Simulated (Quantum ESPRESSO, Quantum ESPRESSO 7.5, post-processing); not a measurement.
## Thickness dependence of 2H-WSe2

Aim: screening, gap and ionisation potential of 2H-WSe2 against the number of layers.

Method: plane-wave DFT, PBE, GBRV ultrasoft pseudopotentials (geometry by pw.x at PBE-D3(BJ), GBRV ultrasoft), in Quantum ESPRESSO 7.5.

Most raw output is cut from this account.

### Step 1. Set-up

The cell holds 3 atoms: 2 Se and 1 W. Cell: a = 3.320 Å, b = 3.320 Å, c = 20.740 Å, α = 90.0°, β = 90.0°, γ = 120.0°. It derives from WSe2. Vacuum lies along c.

### Step 2. Relaxing cell and ions, 1 layer

Cell and atoms are relaxed with a D3(BJ) correction; only the in-plane cell moves (cell_dofree = 2Dxy), and the cutoff is raised for the stress.

Contents of n1.relax.in:

```
&control
  prefix = 'n1.relax'
  outdir = './out'
  pseudo_dir = './pseudo'
  nstep = 50
  forc_conv_thr = 0.0004
  calculation = 'vc-relax'
  etot_conv_thr = 1e-06
/
&system
  ibrav = 0
  nat = 3
  ntyp = 2
  ecutwfc = 50
  ecutrho = 250
  vdw_corr = 'grimme-d3'
  dftd3_version = 4
  occupations = 'smearing'
  smearing = 'fd'
  degauss = 0.004
/
&electrons
  conv_thr = 1e-09
  mixing_beta = 0.4
  electron_maxstep = 120
  mixing_mode = 'plain'
/
&ions
/
&cell
  cell_dofree = '2Dxy'
  press_conv_thr = 0.3
/
ATOMIC_SPECIES
  Se  78.9710  se_pbe_v1.uspp.F.UPF
  W   183.8400  w_pbe_v1.2.uspp.F.UPF
CELL_PARAMETERS angstrom
  3.32000000000000 0.00000000000000 0.00000000000000
  -1.66000000000000 2.87520434056434 0.00000000000000
  0.00000000000000 0.00000000000000 20.74034793390490
ATOMIC_POSITIONS crystal
  Se  0.333333333333 0.666666666667 0.409829190286
  W   0.000000000000 0.000000000000 0.500000000000
  Se  0.333333333333 0.666666666667 0.590170809714
K_POINTS automatic
  12 12 1 0 0 0
```

The run is started by

```bash
$ OMP_NUM_THREADS=1 mpirun -n 4 pw.x -nk 4 -in n1.relax.in > n1.relax.out
```

Wall time 3.6 min (4 MPI ranks of Arm Neoverse V1, shared host); peak memory 1 GiB.

The steps of the relaxation:

```csv
step,energy less that of the first step (eV),largest force (eV/Å),volume (Å³)
1,0.0000,2.6154,197.98
2,-0.2849,1.9759,195.84
3,-0.4933,1.1198,193.64
4,-0.5679,0.2213,191.19
5,-0.5725,0.0613,191.92
6,-0.5731,0.0484,192.14
7,-0.5736,0.0405,192.38
8,-0.5742,0.0306,192.74
9,-0.5748,0.0161,193.28
10,-0.5751,0.0002,193.90
11,-0.5751,0.0000,193.90
12,-0.5739,0.0001,193.90
```

```csv
cell as run,before,after,change
a (Å),3.320,3.286,-1.0 %
b (Å),3.320,3.286,-1.0 %
```

The atoms that moved most (Å, along periodic axes as changes of fractional coordinates times the final cell, across vacuum about the mean position):

```csv
atom,dx,dy,dz,length
Se3,0.000,0.000,-0.185,0.185
Se1,0.000,0.000,0.185,0.185
```

Final coordinates:

```xyz
3
Lattice="3.2856 0.0000 0.0000 -1.6428 2.8454 0.0000 0.0000 0.0000 20.7403" Properties=species:S:1:pos:R:3
Se    0.0000    1.8970    8.6846
W     0.0000    0.0000   10.3702
Se    0.0000    1.8970   12.0558
```

 The last row is no step: it is a fresh SCF in the final cell with a new plane-wave basis, +1 meV from the row before.

Read from the output:

| Quantity | Value |
| --- | --- |
| free energy | -3354.3759 eV |
| Fermi energy | 0.703 eV |

### Step 3. Self-consistent run, 1 layer: no field

The zero-field run is the reference. tefield and dipfield are on already, so that all runs share k-points and boundary.

Level of this step: plane-wave DFT, PBE, GBRV ultrasoft pseudopotentials (Quantum ESPRESSO 7.5).

Contents of n1.f0.in:

```
&control
  prefix = 'n1.f0'
  outdir = './out'
  pseudo_dir = './pseudo'
  calculation = 'scf'
  tprnfor = .true.
  tefield = .true.
  dipfield = .true.
/
&system
  ibrav = 0
  nat = 3
  ntyp = 2
  ecutwfc = 40
  ecutrho = 200
  occupations = 'smearing'
  smearing = 'fd'
  degauss = 0.004
  edir = 3
  emaxpos = 0.97
  eopreg = 0.04
  eamp = 0.0
  nbnd = 17
/
&electrons
  conv_thr = 1e-09
  mixing_beta = 0.4
  electron_maxstep = 120
  mixing_mode = 'plain'
/
ATOMIC_SPECIES
  Se  78.9710  se_pbe_v1.uspp.F.UPF
  W   183.8400  w_pbe_v1.2.uspp.F.UPF
CELL_PARAMETERS angstrom
  3.28562509100000 0.00000000000000 0.00000000000000
  -1.64281254500000 2.84543479600000 0.00000000000000
  0.00000000000000 0.00000000000000 20.74034793400000
ATOMIC_POSITIONS crystal
  Se  0.333333333300 0.666666666700 0.418728620100
  W   0.000000000000 0.000000000000 0.500000000000
  Se  0.333333333300 0.666666666700 0.581271379900
K_POINTS automatic
  12 12 1 0 0 0
```

The run is started by

```bash
$ OMP_NUM_THREADS=1 mpirun -n 4 pw.x -nk 4 -in n1.f0.in > n1.f0.out
```

The job ended after 39 s (4 MPI ranks; peak memory 0.76 GiB).

Read from the output:

| Item | Value |
| --- | --- |
| free energy | -3353.3093 eV |
| Fermi energy | 0.7024 eV |
| dipole along the normal | 6.25e-5 e·Å |
| valence top, on the run's zero | -0.08395 eV |
| conduction bottom, on the run's zero | 1.564 eV |
| gap by band count | 1.648 eV |

The run needed 11 iterations to bring the estimated error under 1e-09 Ry; the largest force on any atom, held or free, is 0.12 eV/Å.

### Step 4. Electrostatic potential, 1 layer

The vacuum level is read from the electrostatic potential (plot_num = 11), averaged over planes.

Contents of n1.f0.pot.in:

```
&inputpp
  prefix = 'n1.f0'
  outdir = './out'
  filplot = 'n1.f0.pot.dat'
  plot_num = 11
/
```

The run is started by

```bash
$ OMP_NUM_THREADS=1 mpirun -n 4 pp.x -in n1.f0.pot.in > n1.f0.pot.out
```

Run time: 1.1 s. Hardware: 4 MPI ranks; peak memory 0.13 GiB; 4 s of CPU time.

This step gave:

```
slope of the potential above                                          : 5.45e-5 eV/Å
upper vacuum line continued to the top atoms, over the valence top    : 5.054 eV
slope of the potential below                                          : -4.77e-5 eV/Å
lower vacuum line continued to the bottom atoms, over the valence top : 5.055 eV
vacuum level at the upper face over the valence top of the mesh       : 5.054 eV
vacuum level at the lower face over the valence top of the mesh       : 5.055 eV
```

Electrostatic potential energy of an electron, with the sawtooth; zero at the highest filled level of the SCF mesh. The potential energy, planar mean by z:

```csv
z (Å),"potential energy, planar mean (eV)"
0,5.05
1,5.06
2,5.06
3,5.06
4,5.05
5,5.05
6,5.04
7,4.70
8,-2.04
9,-12.8
10,-9.52
11,-6.98
12,-16.3
13,1.81
14,4.89
15,5.04
16,5.05
17,5.05
18,5.05
19,5.05
20,5.05
```

### Step 5. Ground state, 1 layer: field 0.1 V/Å

eamp is the field in Hartree atomic units (1 a.u. = 51.42 V/Å). With dipfield on, it is the field in the vacuum beside an isolated sheet. The run starts from the density of the one before.

n1.f1.in, as its differences from the input of step 3:

```diff
@@ -1,3 +1,3 @@
 &control
-  prefix = 'n1.f0'
+  prefix = 'n1.f1'
   outdir = './out'
@@ -21,3 +21,3 @@
   eopreg = 0.04
-  eamp = 0.0
+  eamp = 0.00194469
   nbnd = 17
@@ -29,2 +29,3 @@
   mixing_mode = 'plain'
+  startingpot = 'file'
 /
```

The run is started by

```bash
$ cp -r out/n1.f0.save out/n1.f1.save
$ OMP_NUM_THREADS=1 mpirun -n 4 pw.x -nk 4 -in n1.f1.in > n1.f1.out
```

Elapsed: 34 s, on 4 MPI ranks; peak memory 0.58 GiB; 2.3 min of CPU time.

This step gave:

| Property | Result |
| --- | --- |
| free energy | -3353.3108 eV |
| Fermi energy | 0.7167 eV |
| dipole along the normal | 0.02894 e·Å |
| valence top, on the run's zero | -0.06931 eV |
| conduction bottom, on the run's zero | 1.579 eV |

### Step 6. Self-consistent run, 1 layer: field −0.1 V/Å

The field is reversed. With a mirror plane this checks symmetry and convergence alone; for a polar sheet it tests linearity.

n1.f2.in, as its differences from the input of step 5:

```diff
@@ -1,3 +1,3 @@
 &control
-  prefix = 'n1.f1'
+  prefix = 'n1.f2'
   outdir = './out'
@@ -21,3 +21,3 @@
   eopreg = 0.04
-  eamp = 0.00194469
+  eamp = -0.00194469
   nbnd = 17
```

The run is started by

```bash
$ cp -r out/n1.f0.save out/n1.f2.save
$ OMP_NUM_THREADS=1 mpirun -n 4 pw.x -nk 4 -in n1.f2.in > n1.f2.out
```

Run time: 35 s. Hardware: 4 MPI ranks; peak memory 0.79 GiB.

This step gave:

- Fermi energy: 0.6864 eV
- dipole along the normal: -0.02894 e·Å
- valence top, on the run's zero: -0.09958 eV
- conduction bottom, on the run's zero: 1.549 eV

### Step 7. Potential by pp.x, 1 layer

Contents of n1.f1.pot.in:

```
&inputpp
  prefix = 'n1.f1'
  outdir = './out'
  filplot = 'n1.f1.pot.dat'
  plot_num = 11
/
```

The run is started by

```bash
$ OMP_NUM_THREADS=1 mpirun -n 4 pp.x -in n1.f1.pot.in > n1.f1.pot.out
```

Wall time 1.1 s (4 MPI ranks); peak memory 0.13 GiB.

Read from the output:

| Item | Value |
| --- | --- |
| slope of the potential above | 0.1000 eV/Å |
| upper vacuum line continued to the top atoms, over the valence top | 4.943 eV |
| slope of the potential below | 0.09994 eV/Å |
| lower vacuum line continued to the bottom atoms, over the valence top | 5.166 eV |

The slope in the vacuum is 0.100 eV/Å for an applied 0.10 V/Å, as it should be.

### Step 8. Bands along a path, 1 layer: no field

The density is frozen and the levels are solved along a path.

n1.f0.bands.in, as its differences from the input of step 6:

```diff
@@ -1,7 +1,6 @@
 &control
-  prefix = 'n1.f2'
+  prefix = 'n1.f0.bands'
   outdir = './out'
   pseudo_dir = './pseudo'
-  calculation = 'scf'
-  tprnfor = .true.
+  calculation = 'bands'
   tefield = .true.
@@ -21,3 +20,3 @@
   eopreg = 0.04
-  eamp = -0.00194469
+  eamp = 0.0
   nbnd = 17
@@ -25,7 +24,6 @@
 &electrons
-  conv_thr = 1e-09
+  conv_thr = 1e-07
   mixing_beta = 0.4
   electron_maxstep = 120
-  mixing_mode = 'plain'
-  startingpot = 'file'
+  mixing_mode = 'local-TF'
 /
@@ -42,3 +40,7 @@
   Se  0.333333333300 0.666666666700 0.581271379900
-K_POINTS automatic
-  12 12 1 0 0 0
+K_POINTS crystal_b
+4
+  0.0000000000 0.0000000000 0.0000000000 12
+  0.5000000000 0.0000000000 0.0000000000 12
+  0.3333333333 0.3333333333 0.0000000000 12
+  0.0000000000 0.0000000000 0.0000000000 1
```

The run is started by

```bash
$ cp -r out/n1.f0.save out/n1.f0.bands.save
$ cp out/n1.f0.xml out/n1.f0.bands.xml
$ OMP_NUM_THREADS=1 mpirun -n 4 pw.x -nk 4 -in n1.f0.bands.in > n1.f0.bands.out
```

Elapsed: 15 s, on 4 MPI ranks; peak memory 0.3 GiB; 59 s of CPU time.

This step gave:

| Quantity | Value |
| --- | --- |
| dipole along the normal | 6.25e-5 e·Å |
| valence top, on the run's zero | -0.08386 eV |
| conduction bottom, on the run's zero | 1.564 eV |

Band numbers count within the set of bands kept for display. Electronic bands along the path, in eV, zero at the highest filled level of the SCF mesh; v1 is the highest filled band, c1 the lowest empty one:

```csv
point,v4,v3,v2,v1,c1,c2,c3,c4
Γ,-2.27,-1.17,-1.17,-0.43,2.99,2.99,3.14,3.14
halfway,-2.23,-1.71,-1.53,-0.98,1.90,2.42,2.79,3.97
M,-2.96,-2.21,-1.02,-0.87,2.48,2.80,3.71,4.41
halfway,-3.28,-2.71,-2.21,-0.37,2.24,3.08,3.32,4.36
K,-3.75,-3.34,-2.40,0.00,1.67,2.77,3.52,4.99
halfway,-3.19,-1.99,-1.34,-0.80,1.65,2.47,2.59,4.22
Γ,-2.27,-1.17,-1.17,-0.43,2.99,2.99,3.14,3.14
```

Along this path the valence top lies at K and the conduction bottom between K and Γ.

### Step 9. Polarisability from the dipole between 0 and 0.1 V/A, 1 layer

Numbers from this step:

* change of slope in the vacuum: 0.09999 eV/Å
* polarisability a cell: 4.158 Å³
* sheet polarisability 4πα/A: 5.590 Å

The change of the potential energy, second field less first by z:

z (Å), change of the potential energy, second field less first (eV) and a bar from the least value:
```
      0.0     -0.378 #######
      0.5     -0.707 
      1.0     -0.657 #
      1.5     -0.607 ##
      2.0     -0.557 ###
      2.5     -0.507 ####
      3.0     -0.457 #####
      3.5     -0.407 ######
      4.0     -0.357 ########
      4.5     -0.307 #########
      5.0     -0.257 ##########
      5.5     -0.207 ###########
      6.0     -0.158 ############
      6.5     -0.111 #############
      7.0     -0.068 ##############
      7.5     -0.035 ##############
      8.0     -0.017 ###############
      8.5     -0.009 ###############
      9.0     -0.005 ###############
      9.5     -0.005 ###############
     10.0     -0.003 ###############
     10.5      0.001 ###############
     11.0      0.004 ###############
     11.5      0.005 ###############
     12.0      0.007 ###############
     12.5      0.012 ################
     13.0      0.025 ################
     13.5      0.052 ################
     14.0      0.091 #################
     14.5      0.137 ##################
     15.0      0.185 ###################
     15.5      0.235 ####################
     16.0      0.284 #####################
     16.5      0.334 ######################
     17.0      0.384 ########################
     17.5      0.434 #########################
     18.0      0.484 ##########################
     18.5      0.534 ###########################
     19.0      0.584 ############################
     19.5      0.634 #############################
     20.0      0.684 ##############################
     20.5      0.037 ################
```

### Step 10. Self-consistent run, 1 layer: spin-orbit coupling

Spin-orbit coupling needs fully relativistic files and spinor wave functions.

Level of this step: plane-wave DFT, PBE, PseudoDojo fully relativistic norm-conserving pseudopotentials (Quantum ESPRESSO 7.5).

Contents of n1.soc.in:

```
&control
  prefix = 'n1.soc'
  outdir = './out'
  pseudo_dir = './pseudo'
  calculation = 'scf'
  tprnfor = .true.
/
&system
  ibrav = 0
  nat = 3
  ntyp = 2
  ecutwfc = 78
  ecutrho = 312
  occupations = 'smearing'
  smearing = 'fd'
  degauss = 0.004
  noncolin = .true.
  lspinorb = .true.
  nbnd = 54
/
&electrons
  conv_thr = 1e-07
  mixing_beta = 0.4
  electron_maxstep = 120
  mixing_mode = 'local-TF'
/
ATOMIC_SPECIES
  Se  78.9710  Se.dojo-fr-pbe-0.4-standard.upf
  W   183.8400  W.dojo-fr-pbe-0.4-standard.upf
CELL_PARAMETERS angstrom
  3.28562509100000 0.00000000000000 0.00000000000000
  -1.64281254500000 2.84543479600000 0.00000000000000
  0.00000000000000 0.00000000000000 20.74034793400000
ATOMIC_POSITIONS crystal
  Se  0.333333333300 0.666666666700 0.418728620100
  W   0.000000000000 0.000000000000 0.500000000000
  Se  0.333333333300 0.666666666700 0.581271379900
K_POINTS automatic
  12 12 1 0 0 0
```

The run is started by

```bash
$ OMP_NUM_THREADS=1 mpirun -n 4 pw.x -nk 4 -in n1.soc.in > n1.soc.out
```

Wall time 3.9 min (4 MPI ranks); peak memory 1.9 GiB.

This step gave:

* free energy: -8666.4737 eV
* Fermi energy: 1.476 eV
* valence top, on the run's zero: 0.8611 eV
* conduction bottom, on the run's zero: 2.170 eV
* gap by band count: 1.309 eV

### Step 11. Potential by pp.x, 1 layer

Contents of n1.soc.pot.in:

```
&inputpp
  prefix = 'n1.soc'
  outdir = './out'
  filplot = 'n1.soc.pot.dat'
  plot_num = 11
/
```

The run is started by

```bash
$ OMP_NUM_THREADS=1 mpirun -n 4 pp.x -in n1.soc.pot.in > n1.soc.pot.out
```

Run time: 0.91 s. Hardware: 4 MPI ranks; peak memory 0.1 GiB; 3.4 s of CPU time.

Numbers from this step:

- potential in the middle of the vacuum, over the valence top: 4.835 eV

Electrostatic potential energy of an electron; zero at the highest filled level of the SCF mesh. Potential energy, planar mean against z:

z (Å), potential energy, planar mean (eV) and a bar from the least value:
```
        0        4.8 ##############################
        1        4.8 ##############################
        2        4.8 ##############################
        3        4.8 ##############################
        4        4.8 ##############################
        5        4.8 ##############################
        6        4.8 ##############################
        7        4.5 ##############################
        8       -2.1 ######################
        9      -10.8 ###########
       10      -20.4 
       11       -9.4 #############
       12      -13.5 ########
       13        1.6 ##########################
       14        4.7 ##############################
       15        4.8 ##############################
       16        4.8 ##############################
       17        4.8 ##############################
       18        4.8 ##############################
       19        4.8 ##############################
       20        4.8 ##############################
```

### Step 12. Band structure, 1 layer: spin-orbit coupling

n1.soc.bands.in, as its differences from the input of step 8:

```diff
@@ -1,3 +1,3 @@
 &control
-  prefix = 'n1.f0.bands'
+  prefix = 'n1.soc.bands'
   outdir = './out'
@@ -5,4 +5,2 @@
   calculation = 'bands'
-  tefield = .true.
-  dipfield = .true.
 /
@@ -12,4 +10,4 @@
   ntyp = 2
-  ecutwfc = 40
-  ecutrho = 200
+  ecutwfc = 78
+  ecutrho = 312
   occupations = 'smearing'
@@ -17,7 +15,5 @@
   degauss = 0.004
-  edir = 3
-  emaxpos = 0.97
-  eopreg = 0.04
-  eamp = 0.0
-  nbnd = 17
+  noncolin = .true.
+  lspinorb = .true.
+  nbnd = 54
 /
@@ -30,4 +26,4 @@
 ATOMIC_SPECIES
-  Se  78.9710  se_pbe_v1.uspp.F.UPF
-  W   183.8400  w_pbe_v1.2.uspp.F.UPF
+  Se  78.9710  Se.dojo-fr-pbe-0.4-standard.upf
+  W   183.8400  W.dojo-fr-pbe-0.4-standard.upf
 CELL_PARAMETERS angstrom
```

The run is started by

```bash
$ cp -r out/n1.soc.save out/n1.soc.bands.save
$ cp out/n1.soc.xml out/n1.soc.bands.xml
$ OMP_NUM_THREADS=1 mpirun -n 4 pw.x -nk 4 -in n1.soc.bands.in > n1.soc.bands.out
```

It took 4.1 min on 4 MPI ranks; peak memory 1.1 GiB; 16 min of CPU time.

This step gave:

```
valence top, on the run's zero       : 0.8628 eV
conduction bottom, on the run's zero : 2.172 eV
```

Band numbers count within the set of bands kept for display. The electronic bands at the labelled points (eV, zero at the highest filled level of the SCF mesh; v1 is the highest filled band, c1 the lowest empty one):

```csv
point,v4,v3,v2,v1,c1,c2,c3,c4
Γ,-1.22,-1.22,-0.58,-0.58,2.58,2.58,2.83,2.83
halfway,-1.71,-1.71,-1.16,-1.16,1.64,1.64,2.19,2.19
M,-1.35,-1.35,-1.00,-1.00,2.15,2.15,2.62,2.62
halfway,-2.44,-2.41,-0.79,-0.42,1.89,2.07,2.57,2.97
K,-2.68,-2.60,-0.45,0.00,1.39,1.43,2.55,2.56
halfway,-1.69,-1.47,-1.14,-0.88,1.31,1.50,2.19,2.20
Γ,-1.22,-1.22,-0.58,-0.58,2.58,2.58,2.83,2.83
```

Along this path the valence top lies at K and the conduction bottom between K and Γ.

### Step 13. Relaxing cell and ions, 2 layers

Level of this step: plane-wave DFT, PBE-D3(BJ), GBRV ultrasoft pseudopotentials (Quantum ESPRESSO 7.5).

System of this step: 2H-WSe2, 2 layers, AA' stacking. The cell holds 6 atoms: 4 Se and 2 W. Its edges and angles: a = 3.320 Å, b = 3.320 Å, c = 27.781 Å, α = 90.0°, β = 90.0°, γ = 120.0°. It derives from WSe2. Vacuum lies along c.

Contents of n2.relax.in:

```
&control
  prefix = 'n2.relax'
  outdir = './out'
  pseudo_dir = './pseudo'
  nstep = 50
  forc_conv_thr = 0.0004
  calculation = 'vc-relax'
  etot_conv_thr = 1e-06
/
&system
  ibrav = 0
  nat = 6
  ntyp = 2
  ecutwfc = 50
  ecutrho = 250
  vdw_corr = 'grimme-d3'
  dftd3_version = 4
  occupations = 'smearing'
  smearing = 'fd'
  degauss = 0.004
/
&electrons
  conv_thr = 1e-09
  mixing_beta = 0.4
  electron_maxstep = 120
  mixing_mode = 'plain'
/
&ions
/
&cell
  cell_dofree = '2Dxy'
  press_conv_thr = 0.3
/
ATOMIC_SPECIES
  Se  78.9710  se_pbe_v1.uspp.F.UPF
  W   183.8400  w_pbe_v1.2.uspp.F.UPF
CELL_PARAMETERS angstrom
  3.32000000000000 0.00000000000000 0.00000000000000
  -1.66000000000000 2.87520434056434 0.00000000000000
  0.00000000000000 0.00000000000000 27.78069586780980
ATOMIC_POSITIONS crystal
  Se  0.333333333333 0.666666666667 0.305967857697
  W   0.000000000000 0.000000000000 0.373287048543
  Se  0.333333333333 0.666666666667 0.440606239388
  Se  0.000000000000 0.000000000000 0.559393760612
  W   0.333333333333 0.666666666667 0.626712951457
  Se  0.000000000000 0.000000000000 0.694032142303
K_POINTS automatic
  12 12 1 0 0 0
```

The run is started by

```bash
$ OMP_NUM_THREADS=1 mpirun -n 4 pw.x -nk 4 -in n2.relax.in > n2.relax.out
```

It took 22 min on 4 MPI ranks; peak memory 1.4 GiB; 89 min of CPU time.

Relaxation path (22 of 24):

```csv
step,energy less that of the first step (eV),largest force (eV/Å),volume (Å³)
1,0.0000,2.6170,265.19
2,-0.5843,1.9427,260.88
3,-0.9823,1.0487,256.75
4,-1.0971,0.1423,253.53
5,-1.1067,0.1215,254.85
6,-1.1131,0.1600,256.29
8,-1.1214,0.0561,259.42
9,-1.1217,0.0441,259.49
10,-1.1221,0.0604,259.50
11,-1.1227,0.0785,259.50
12,-1.1236,0.0990,259.50
13,-1.1250,0.1233,259.50
14,-1.1272,0.1523,259.50
15,-1.1305,0.1876,259.51
16,-1.1352,0.2304,259.51
17,-1.1418,0.2795,259.51
19,-1.1560,0.3358,259.56
20,-1.1599,0.2692,259.58
21,-1.1677,0.0357,259.62
22,-1.1679,0.0015,259.59
23,-1.1679,0.0002,259.59
24,-1.1655,0.0003,259.59
```

```csv
cell as run,before,after,change
a (Å),3.320,3.285,-1.1 %
b (Å),3.320,3.285,-1.1 %
```

The atoms that moved most (Å, along periodic axes as changes of fractional coordinates times the final cell, across vacuum about the mean position):

```csv
atom,dx,dy,dz,length
Se6,0.000,0.000,-0.478,0.478
Se1,0.000,0.000,0.478,0.478
W5,0.000,0.000,-0.293,0.293
W2,0.000,0.000,0.293,0.293
Se3,0.000,0.000,0.109,0.109
Se4,0.000,0.000,-0.109,0.109
```

Final coordinates:

```xyz
6
Lattice="3.2848 0.0000 0.0000 -1.6424 2.8447 0.0000 0.0000 0.0000 27.7807" Properties=species:S:1:pos:R:3
Se    0.0000    1.8965    8.9778
W     0.0000    0.0000   10.6636
Se    0.0000    1.8965   12.3490
Se    0.0000    0.0000   15.4316
W     0.0000    1.8965   17.1171
Se    0.0000    0.0000   18.8029
```

 The last row is no step: it is a fresh SCF in the final cell with a new plane-wave basis, +2 meV from the row before.

This step gave:

- free energy: -6709.0030 eV
- Fermi energy: 3.105 eV

[end of part 1 of 2]

[Logs are printed without paths, hosts, clocks, repeated set-up lines and the standing remarks that a program may print on its own settings, such as how far it seeks lower states.]

[Hosts, paths, dates, database ids (printed as entryN), source tags and the programs' standing remarks are cut or masked in the printed files.]

[Maps of the electrostatic potential energy from the unnamed code leave out the sawtooth potential of an applied field or a dipole correction, so their vacuum need not be flat; planar profiles and work functions include it.]
